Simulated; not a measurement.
Computed with DFT PBE, scalar-relativistic, plane waves, PAW. Cutoff 420 eV, Γ-centred meshes of about 0.25 Å⁻¹ or finer for metals and 0.3 Å⁻¹ for insulators (2π included), Gaussian smearing. No spin polarisation.

These are static total energies at zero pressure.

Compare these two cells of Li2Rh3, each relaxed at this level.

A.

```
CELL_PARAMETERS angstrom
-1.37098 1.37098 9.52452
1.37098 -1.37098 9.52452
1.37098 1.37098 -9.52452
ATOMIC_POSITIONS crystal
Li 0.18969 0.18969 0.00000
Li 0.81031 0.81031 0.00000
Rh 0.40328 0.40328 0.00000
Rh 0.59672 0.59672 0.00000
Rh 0.00000 0.00000 0.00000
```

B.

```
CELL_PARAMETERS angstrom
6.37904 -2.38316 0.00000
6.37904 2.38316 0.00000
0.00000 0.00000 4.46010
ATOMIC_POSITIONS crystal
Li 0.95075 0.24562 0.75000
Li 0.04925 0.75438 0.25000
Li 0.24562 0.95075 0.25000
Li 0.75438 0.04925 0.75000
Rh 0.37544 0.62456 0.75000
Rh 0.62456 0.37544 0.25000
Rh 0.54843 0.85654 0.75000
Rh 0.45157 0.14346 0.25000
Rh 0.85654 0.54843 0.25000
Rh 0.14346 0.45157 0.75000
```

Problem. Which is lower in energy, and by how much?

Solution. A is lower, by 12 meV/atom. A has space group I4/mmm (No. 139), 14.3 Å³/atom and no gap on its mesh; B has space group Cmcm (No. 63), 13.6 Å³/atom and no gap. The lower one is the more open, so pressure narrows the difference. In A, Li has 4 Rh at 2.63 Å, 4 Li at 2.74 Å and 4 Li at 3.01 Å; around Rh on a site of symmetry 4mm lie 4 Li at 2.63 Å and 8 Rh at 2.67–2.74 Å; around Rh on a site of symmetry 4/mmm lie 12 Rh at 2.67–2.74 Å. In B, Li has 3 Li at 2.51–2.64 Å and 9 Rh at 2.54–2.79 Å; Rh on a site of symmetry m2m is surrounded by 4 Rh at 2.53–2.59 Å, 2 Li at 2.60 Å and 6 Li at 2.78–2.79 Å; Rh on a site of symmetry m has 1 Li at 2.54 Å, 7 Rh at 2.59–2.70 Å and 4 Li at 2.70–2.76 Å. Both come from trial cells of a structure search.

For metals, differences of a few meV/atom aren't resolved. Trial moments fell under 0.15 μB along the way in I4/mmm and Cmcm; another start might hold them. With atoms moved at random, A came back. B had no clear such test and can be a saddle point.

Wall times, where recorded: PBE single point (2 runs, 5 to 10 atoms), 35 to 70 s each on one thread; PBE cell relaxation (2 runs, 5 to 10 atoms), 4.1 to 4.9 min each on one thread; PBE phonon run, 41 min on 3 threads. They ran on Arm Neoverse V1. Launch command of the longest: `dft run input.yaml --threads 3 --pin off --max-ram 7680MiB --backend cpu --events-out ev --progress --plain --runs-dir out`. The times give a sense of scale, and aren't a controlled comparison. The hosts were shared with other jobs. The program was a development build.
